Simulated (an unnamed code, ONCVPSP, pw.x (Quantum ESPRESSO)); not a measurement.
## Cu (Z = 29): does the ONCV potential hold in the solid?

ONCVPSP 4.0.1.1 (patched build) input, shortened (lines: element, Z, core and valence counts, functional; n l f; lmax; l rc ep ncon nbas qcut; lloc lpopt rc5 dvloc0; l nproj debl; icmod fcfact rcfact), PBE, scalar-relativistic:

```
  Cu 29.00    5    2        4      upf
    1    0    2.00
    2    0    2.00
    2    1    6.00
    3    0    2.00
    3    1    6.00
    3    2   10.00
    4    0    1.00
    2
    0    2.25    0.00    3    6    2.80
    1    1.80    0.12    4    8    4.20
    2    1.55    0.00    4    8    9.60
    4    5    1.45    6.00
    0    1    3.00
    1    2    3.40
    2    1    2.60
    3    5.00    1.75
```

Atomic tests: cutoffs needed: 39 Ha and 44 Ha (the cutoffs (Ha) at which the residual kinetic energy of the hardest occupied pseudo-wave falls to 1 and 0.1 mHa per electron); ghost test: no bound ghost flagged; GHOST(+) flags only above 600 eV; configuration tests: 1 of 4 tests not solved or not reliable.

Crystal test: bcc Cu in pw.x 7.5, no spin, 16³ k-points, Fermi–Dirac smearing 0.01 Ry, cutoffs 105/420 Ry. The reference is all-electron LAPW (unnamed code) with the same functional, mesh and smearing; V0 and B0 come from Birch–Murnaghan fits to the pressures at five volumes. Errors are pseudo minus all-electron; Δ is the rms difference of the E(V) curves that follow from these fits, minima aligned, over ±6 % about the mean V0. Mesh and smearing are coarse, so the numbers serve the comparison and aren't converged zero-temperature values; the lattice is a test structure that the element need not adopt.

All-electron: a0 = 2.885 Å (V0 = 12.01 Å³/atom), B0 = 138.4 GPa.

How far does the potential miss the all-electron equation of state?

mean pressure error (GPa): +1.60; a0 (Å): 2.894; a0 error (%): +0.31; B0 error (%): +13.7; Δ (meV/atom): 4.1. This is a poor potential for the solid. Atomic configuration tests: 1 of 4 tests not solved or not reliable.

```tsv
V (Å³/atom)	P all-electron (GPa)	P pseudo (GPa)
11.418	7.97	11.00
11.719	3.63	5.87
12.019	-0.10	1.40
12.319	-3.30	-2.44
12.620	-6.04	-5.68
```

At the middle volume, how do free energy and pressure move when the wave cutoff is lowered (ecutrho kept at four times it)?

```json
{"cutoff (Ry)": "47", "shift of F (meV/atom)": "+57293.8", "shift of P (GPa)": "-2731.11"}
{"cutoff (Ry)": "63", "shift of F (meV/atom)": "+6367.9", "shift of P (GPa)": "-579.05"}
{"cutoff (Ry)": "84", "shift of F (meV/atom)": "+68.7", "shift of P (GPa)": "-14.54"}
```

The run at the middle volume (145 k-points, 7 iterations) took about 32 s on one core of a shared host (Neoverse-N1, 64 threads, 124 GiB, load 56).
